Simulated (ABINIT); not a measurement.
# NbSi (P1) in ABINIT: convergence with k mesh

Aim: find how far k mesh must go before the results for NbSi settle, at PBE. This setting moves, with any that are tied to it; all else stays.

Program: ABINIT 10.8.3 (patched build). These are calculated values, not measurements. Logs are shortened: lines on timing, memory, paths and dates and some standing lists are left out, and cuts for length are marked. The log counts tension as positive stress, the text compression.

## (1) The cell of the first run

The typed cell holds 2 atoms: a = 3.156 Å, b = 3.156 Å, c = 3.156 Å, α = 90.00°, β = 90.00°, γ = 90.00°.

The cell was built by a generator and needn't be a form met in nature.

The cell isn't the ideal one: atoms moved at random, drawn with an rms of 0.05 Å.

## (2) With k mesh 1 × 1 × 1

Contents of run.abi:

```
pp_dirpath "./"
pseudos "Nb.upf, Si.upf"

acell 3*1.0 Angstrom
rprim
     3.1564400000     0.0000000000     0.0000000000
     0.0000000000     3.1564400000     0.0000000000
     0.0000000000     0.0000000000     3.1564400000
ntypat 2
znucl 41 14
natom 2
typat 1 2
xcart
    -0.0256366057    -0.0129698120    -0.0499916967
     1.5557177392     1.6199986398     1.5375618964 Angstrom
chkprim 0
chksymtnons 0
tolsym 1.0e-6

ecut 1115.666836 eV

kptopt 1
ngkpt 1 1 1
nshiftk 1
shiftk 0.0 0.0 0.0

ixc 11

nband 13
occopt 7
tsmear 0.00183747

nstep 100
tolvrs 1.0e-10

iomode 3
prtwf 0
prtden 0
prteig 0
prtebands 0
enunit 2
```

Potentials or basis: PseudoDojo NC SR PBE v0.5 stringent.

Launch:

```console
> abinit run.abi > log 2>&1
```

run.abo:

```text
.Version 10.8.3 of ABINIT
 Symmetries : space group P1 (#  1); Bravais aP (primitive triclinic)
================================================================================
 Values of the parameters that define the memory need of the present run
     intxc =       0    ionmov =       0      iscf =       7    lmnmax =       6
     lnmax =       6     mgfft =      36  mpssoang =       3    mqgrid =    3001
     natom =       2  nloc_mem =       1    nspden =       1   nspinor =       1
    nsppol =       1      nsym =       1    n1xccc =    2501    ntypat =       2
    occopt =       7   xclevel =       2
       mpw =        1301          nfft =       46656          nkpt =           1
================================================================================
================================================================================

--------------------------------------------------------------------------------
------------- Echo of variables that govern the present computation ------------
--------------------------------------------------------------------------------
 -outvars: echo values of preprocessed input variables --------
            acell      1.8897261259E+00  1.8897261259E+00  1.8897261259E+00 Bohr
              amu      9.29063800E+01  2.80855000E+01
          chkprim           0
      chksymtnons           0
             ecut      4.10000000E+01 Hartree
           enunit           2
              ixc          11
         kptrlatt        1    0    0      0    1    0      0    0    1
          kptrlen      5.96480713E+00
            natom           2
            nband          13
            ngfft          36      36      36
             nkpt           1
            nstep         100
             nsym           1
           ntypat           2
           occopt           7
           prtden           0
        prtebands           0
           prteig           0
            prtwf           0
            rprim      3.1564400000E+00  0.0000000000E+00  0.0000000000E+00
                       0.0000000000E+00  3.1564400000E+00  0.0000000000E+00
                       0.0000000000E+00  0.0000000000E+00  3.1564400000E+00
          spgroup           1
           tolsym      1.00000000E-06
           tolvrs      1.00000000E-10
           tsmear      1.83747000E-03 Hartree
            typat      1  2
           xangst     -2.5636605700E-02 -1.2969812000E-02 -4.9991696700E-02
                       1.5557177392E+00  1.6199986398E+00  1.5375618964E+00
            xcart     -4.8446163571E-02 -2.4509392585E-02 -9.4470615332E-02
                       2.9398804563E+00  3.0613537536E+00  2.9055708858E+00
             xred     -8.1220000063E-03 -4.1090000127E-03 -1.5837999994E-02
                       4.9287099999E-01  5.1323599999E-01  4.8711900001E-01
            znucl       41.00000   14.00000

================================================================================

 chkinp: Checking input parameters for consistency.

================================================================================
== DATASET  1 ==================================================================

--- !DatasetInfo
iteration_state: {dtset: 1, }
dimensions: {natom: 2, nkpt: 1, mband: 13, nsppol: 1, nspinor: 1, nspden: 1, mpw: 1301, }
cutoff_energies: {ecut:  41.0, pawecutdg:  -1.0, }
electrons: {nelect:   1.70000000E+01, charge:   0.00000000E+00, occopt:   7.00000000E+00, tsmear:   1.83747000E-03, }
meta: {optdriver: 0, ionmov: 0, optcell: 0, iscf: 7, paral_kgb: 0, }
...

 Exchange-correlation functional for the present dataset will be:
  GGA: Perdew-Burke-Ernzerhof functional - ixc=11
  J.P.Perdew, K.Burke, M.Ernzerhof, PRL 77, 3865 (1996)

 Real(R)+Recip(G) space primitive vectors, cartesian coordinates (Bohr,Bohr^-1):
 R(1)=  5.9648071  0.0000000  0.0000000  G(1)=  0.1676500  0.0000000  0.0000000
 R(2)=  0.0000000  5.9648071  0.0000000  G(2)=  0.0000000  0.1676500  0.0000000
 R(3)=  0.0000000  0.0000000  5.9648071  G(3)=  0.0000000  0.0000000  0.1676500
 Unit cell volume ucvol=  2.1222142E+02 bohr^3
 Angles (23,13,12)=  9.00000000E+01  9.00000000E+01  9.00000000E+01 degrees

[... 99 lines left out ...]
lattice_volume:   2.1222142E+02
convergence: {deltae: -2.530E-12, res2:  4.267E-11, residm:  6.946E-17, diffor: null, }
etotal    :  -6.62247359E+01
entropy   :   0.00000000E+00
fermie    :   5.30989434E-01
cartesian_stress_tensor: # hartree/bohr^3
- [ -9.51119650E-04,  -3.33049840E-06,  -3.56835591E-07, ]
- [ -3.33049840E-06,  -9.29727153E-04,  -1.00848082E-05, ]
- [ -3.56835591E-07,  -1.00848082E-05,  -9.50953482E-04, ]
pressure_GPa:   2.7771E+01
xred      :
- [ -8.1220E-03,  -4.1090E-03,  -1.5838E-02, Nb]
- [  4.9287E-01,   5.1324E-01,   4.8712E-01, Si]
cartesian_forces: # hartree/bohr
- [ -3.28380167E-03,  -5.60358202E-02,  -9.78085834E-03, ]
- [  3.28380167E-03,   5.60358202E-02,   9.78085834E-03, ]
force_length_stats: {min:   5.69777297E-02, max:   5.69777297E-02, mean:   5.69777297E-02, }
...

 Integrated electronic density in atomic spheres:
 ------------------------------------------------
 Atom  Sphere_radius  Integrated_density
    1        2.00000          9.45769879
    2        2.00000          1.80280585
================================================================================

 ----iterations are completed or convergence reached----

 Mean square residual over all n,k,spin=   19.943E-18; max=  69.464E-18
 reduced coordinates (array xred) for    2 atoms
      -0.008122000006     -0.004109000013     -0.015837999994
       0.492870999987      0.513235999987      0.487119000013
 rms dE/dt=  1.9622E-01; max dE/dt=  3.3424E-01; dE/dt below (all hartree)
    1       0.019587263017      0.334242876532      0.058340922565
    2      -0.019587224253     -0.334242843171     -0.058340944564

 cartesian coordinates (angstrom) at end:
    1     -0.02563660570000    -0.01296981200000    -0.04999169670000
    2      1.55571773920000     1.61999863980000     1.53756189640000

 cartesian forces (hartree/bohr) at end:
    1     -0.00328380167176    -0.05603582017096    -0.00978085833542
    2      0.00328380167176     0.05603582017096     0.00978085833542
 frms,max,avg= 3.2896108E-02 5.6035820E-02  -3.249E-09 -2.796E-09  1.844E-09 h/b

 cartesian forces (eV/Angstrom) at end:
    1     -0.16885987125872    -2.88147772787667    -0.50295195764155
    2      0.16885987125872     2.88147772787667     0.50295195764155
 frms,max,avg= 1.6915859E+00 2.8814777E+00  -1.671E-07 -1.438E-07  9.483E-08 e/A
 length scales=  1.889726125908  1.889726125908  1.889726125908 bohr
              =  1.000000000000  1.000000000000  1.000000000000 angstroms
 Fermi (or HOMO) energy (hartree) =   0.53099   Average Vxc (hartree)=  -0.44667
 Eigenvalues (hartree) for nkpt=   1  k points:
 kpt#   1, nband= 13, wtk=  1.00000, kpt=  0.0000  0.0000  0.0000 (reduced coord)
  -1.55562   -0.67091   -0.67090   -0.67044    0.03477    0.35306    0.35317    0.53102
   0.53102    0.53126    0.53293    0.53374    0.53377
      occupation numbers for kpt#   1
   2.00000    2.00000    2.00000    2.00000    2.00000    2.00000    2.00000    0.98213
   0.97846    0.83696    0.13584    0.03440    0.03222
 Fermi (or HOMO) energy (eV) =  14.44896   Average Vxc (eV)= -12.15448
 Eigenvalues (   eV  ) for nkpt=   1  k points:
 kpt#   1, nband= 13, wtk=  1.00000, kpt=  0.0000  0.0000  0.0000 (reduced coord)
 -42.33047  -18.25640  -18.25610  -18.24366    0.94604    9.60734    9.61027   14.44975
  14.44991   14.45623   14.50169   14.52375   14.52468

--- !EnergyTerms
iteration_state     : {dtset: 1, }
comment             : Components of total free energy in Hartree
kinetic             :  2.01597979706075E+01
hartree             :  1.00932799445969E+01
xc                  : -1.46883975821563E+01
Ewald energy        : -5.09852007355606E+01
psp_core            :  2.00649273729820E+00
local_psp           : -4.10947514213591E+01
non_local_psp       :  8.28768705533688E+00
internal            : -6.62210920312365E+01
'-kT*entropy'       : -3.64384234178922E-03
total_energy        : -6.62247358735783E+01
total_energy_eV     : -1.80206686689401E+03
band_energy         : -4.06003216527192E+00
...

 Cartesian components of stress tensor (hartree/bohr^3)
  sigma(1 1)= -9.51119650E-04  sigma(3 2)= -1.00848082E-05
  sigma(2 2)= -9.29727153E-04  sigma(3 1)= -3.56835591E-07
  sigma(3 3)= -9.50953482E-04  sigma(2 1)= -3.33049840E-06

-Cartesian components of stress tensor (GPa)         [Pressure=  2.7771E+01 GPa]
- sigma(1 1)= -2.79829062E+01  sigma(3 2)= -2.96705300E-01
- sigma(2 2)= -2.73535172E+01  sigma(3 1)= -1.04984655E-02
- sigma(3 3)= -2.79780174E+01  sigma(2 1)= -9.79866458E-02

== END DATASET(S) ==============================================================
================================================================================

 -outvars: echo values of variables after computation  --------
            acell      1.8897261259E+00  1.8897261259E+00  1.8897261259E+00 Bohr
           etotal     -6.6224735874E+01
            fcart     -3.2838016718E-03 -5.6035820171E-02 -9.7808583354E-03
                       3.2838016718E-03  5.6035820171E-02  9.7808583354E-03
            rprim      3.1564400000E+00  0.0000000000E+00  0.0000000000E+00
                       0.0000000000E+00  3.1564400000E+00  0.0000000000E+00
                       0.0000000000E+00  0.0000000000E+00  3.1564400000E+00
           strten     -9.5111964969E-04 -9.2972715331E-04 -9.5095348202E-04
                      -1.0084808157E-05 -3.5683559099E-07 -3.3304983966E-06
           xangst     -2.5636605700E-02 -1.2969812000E-02 -4.9991696700E-02
                       1.5557177392E+00  1.6199986398E+00  1.5375618964E+00
             xred     -8.1220000063E-03 -4.1090000127E-03 -1.5837999994E-02
                       4.9287099999E-01  5.1323599999E-01  4.8711900001E-01
 Calculation completed.
```

Wall time 4.5 s (1 thread of Arm Neoverse V2, shared host); peak memory 0.06 GiB.

Results:

* Free energy: -1802.0669 eV
* Pressure: 27.8 GPa
* Largest force: 2.930 eV/Å
* Band gap on the k mesh: none (metal or under the smearing width)
* Valence electrons inside the program's atomic spheres: Nb 9.46; Si 1.80

## (3) With k mesh 2 × 2 × 2

run.abi: that of step 2 with these lines changed.

```diff
@@ -22,3 +22,3 @@
 kptopt 1
-ngkpt 1 1 1
+ngkpt 2 2 2
 nshiftk 1
```

Potentials or basis: PseudoDojo NC SR PBE v0.5 stringent.

Launch:

```console
> abinit run.abi > log 2>&1
```

Run time: 6 s. Hardware: 1 thread of Arm Neoverse V2, shared host; peak memory 0.07 GiB.

It converged, with:

```yaml
Free_energy: -1811.5656 eV
Pressure: -3.7 GPa
Largest_force: 0.412 eV/Å
Band_gap_on_the_k_mesh: none (metal or under the smearing width)
Valence_electrons_inside_the_program's_atomic_spheres: Nb 9.47; Si 1.76
```

## (4) With k mesh 3 × 3 × 3

run.abi: that of step 3 with these lines changed.

```diff
@@ -22,3 +22,3 @@
 kptopt 1
-ngkpt 2 2 2
+ngkpt 3 3 3
 nshiftk 1
```

Launch:

```console
> abinit run.abi > log 2>&1
```

Run time: 14 s. Hardware: 1 thread of Arm Neoverse V2, shared host; peak memory 0.07 GiB.

The run converged. Its results:

| Property | Result |
| --- | --- |
| Free energy | -1810.2285 eV |
| Pressure | 4.4 GPa |
| Largest force | 0.294 eV/Å |
| Band gap on the k mesh | none (metal or under the smearing width) |
| Valence electrons inside the program's atomic spheres | Nb 9.44; Si 1.78 |

## (5) With k mesh 4 × 4 × 4

run.abi: that of step 4 with these lines changed.

```diff
@@ -22,3 +22,3 @@
 kptopt 1
-ngkpt 3 3 3
+ngkpt 4 4 4
 nshiftk 1
```

Launch:

```console
> abinit run.abi > log 2>&1
```

It took 32 s on 1 thread of Arm Neoverse V2, shared host; peak memory 0.08 GiB.

It converged, with:

```
Free energy                                           : -1810.1714 eV
Pressure                                              : 2.7 GPa
Largest force                                         : 0.309 eV/Å
Band gap on the k mesh                                : none (metal or under the smearing width)
Valence electrons inside the program's atomic spheres : Nb 9.46; Si 1.77
```

## (6) With k mesh 5 × 5 × 5

run.abi: that of step 5 with these lines changed.

```diff
@@ -22,3 +22,3 @@
 kptopt 1
-ngkpt 4 4 4
+ngkpt 5 5 5
 nshiftk 1
```

Potentials or basis: PseudoDojo NC SR PBE v0.5 stringent.

Launch:

```console
> abinit run.abi > log 2>&1
```

It took 57 s on 1 thread of Arm Neoverse V2, shared host; peak memory 0.09 GiB.

Results (log left out):

```
Free energy                                           : -1810.4478 eV
Pressure                                              : -0.7 GPa
Largest force                                         : 0.283 eV/Å
Band gap on the k mesh                                : none (metal or under the smearing width)
Valence electrons inside the program's atomic spheres : Nb 9.46; Si 1.75
```

## (7) With k mesh 6 × 6 × 6

run.abi: that of step 6 with these lines changed.

```diff
@@ -22,3 +22,3 @@
 kptopt 1
-ngkpt 5 5 5
+ngkpt 6 6 6
 nshiftk 1
```

Launch:

```console
> abinit run.abi > log 2>&1
```

It took 88 s on 1 thread of Arm Neoverse V2, shared host; peak memory 0.12 GiB.

Results (log left out):

| Item | Value |
| --- | --- |
| Free energy | -1810.4760 eV |
| Pressure | 0.4 GPa |
| Largest force | 0.314 eV/Å |
| Band gap on the k mesh | none (metal or under the smearing width) |
| Valence electrons inside the program's atomic spheres | Nb 9.46; Si 1.77 |

## (8) With k mesh 8 × 8 × 8

run.abi: that of step 7 with these lines changed.

```diff
@@ -22,3 +22,3 @@
 kptopt 1
-ngkpt 6 6 6
+ngkpt 8 8 8
 nshiftk 1
```

Launch:

```console
> abinit run.abi > log 2>&1
```

Run time: 3.8 min. Hardware: 1 thread of Arm Neoverse V2, shared host; peak memory 0.2 GiB.

The run converged. Its results:

| Item | Value |
| --- | --- |
| Free energy | -1810.3963 eV |
| Pressure | 0.1 GPa |
| Largest force | 0.299 eV/Å |
| Band gap on the k mesh | none (metal or under the smearing width) |
| Valence electrons inside the program's atomic spheres | Nb 9.46; Si 1.76 |

## (9) The series at a glance

| k mesh | energy less the tightest run, at zero smearing (meV/atom) | pressure (GPa) | largest force (eV/Å) | SCF cycles | CPU time (s) | peak memory (GiB) |
| --- | --- | --- | --- | --- | --- | --- |
| 1 × 1 × 1 | 4188.25 | 27.77 | 2.930 | 58 | 4.5 | 0.06 |
| 2 × 2 × 2 | -581.18 | -3.73 | 0.412 | 12 | 6 | 0.07 |
| 3 × 3 × 3 | 85.28 | 4.43 | 0.294 | 10 | 13 | 0.07 |
| 4 × 4 × 4 | 113.06 | 2.67 | 0.309 | 11 | 32 | 0.08 |
| 5 × 5 × 5 | -25.14 | -0.71 | 0.283 | 10 | 57 | 0.09 |
| 6 × 6 × 6 | -39.95 | 0.39 | 0.314 | 9 | 88 | 0.12 |
| 8 × 8 × 8 | 0.00 | 0.08 | 0.299 | 10 | 230 | 0.2 |

Not settled before the last step: the energy (to 1 meV/atom), the pressure (to 0.1 GPa), the largest force (to 0.005 eV/Å). Meshes of other sizes hit other points, so gaps and Fermi surfaces needn't settle smoothly. The tightest run that finished is the yardstick and may itself not be fully converged.
